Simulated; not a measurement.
# BaO: a prediction, then the measurements

Level of theory: DFT PBE, scalar-relativistic, plane waves, PAW.

Cutoff 420 eV; k points 8×8×8 on the computed 2-atom cell (Γ-centred); Gaussian smearing, width 0.02 eV; no spin polarisation.

Relaxed structure:

```yaml
crystal:
  lattice:
    - [0.00000, 2.78675, 2.78675]
    - [2.78675, 0.00000, 2.78675]
    - [2.78675, 2.78675, 0.00000]
  atoms:
    - { symbol: Ba, position: [0.50000, 0.50000, 0.50000] }
    - { symbol: O, position: [0.00000, 0.00000, 0.00000] }
```

- Space group: Fm-3m (No. 225)
- Volume per atom: 21.64 Å³
- Formation energy from the elements' standard states (uncorrected): -2.519 eV/atom
- Kohn–Sham band gap: 2.10 eV, direct at X
- Orbital (Löwdin) character of the top 1 eV of the valence band: O 2p 90 %, unprojected 5 %
- Electron masses at the edge by direction of the standard setting (m_e; one valley, along these axes only; no spin-orbit coupling): x: 1.2; y: 0.40; z: 0.40
- Hole masses at the edge by direction of the standard setting (m_e; one valley, along these axes only; no spin-orbit coupling): x: 0.43; y: 3.9; z: 3.9
- Bader charge by site (e): Ba (1 in the cell) 1.44, O (1 in the cell) -1.44

Spin-orbit coupling is left out, which matters for the bands of heavy elements.

**Against measurements.**

A measured lattice constant a of BaO is 5.534 Å (a printed reference work (textbook)); the calculated 5.574 Å exceeds it by 0.7 %. The calculation is for 0 K without zero-point motion.

The cell was reached from a generator's guess, though it ends in a space group that the Crystallography Open Database lists for this formula. Kohn–Sham gaps at this level usually fall short of measured ones.

Wall-clock times with 2 atoms in the input, where recorded: PBE cell relaxation, 11 s; PBE single point, 25 s. They ran on one thread of Intel Xeon at 2.5 GHz (Skylake/Cascade Lake). Launch command: `dft run input.yaml --threads 1 --pin off --max-ram 2560MiB --backend cpu --events-out ev --progress --plain --runs-dir out`. Each time covers all that its run computed. The hosts were shared, and the program was a development build.
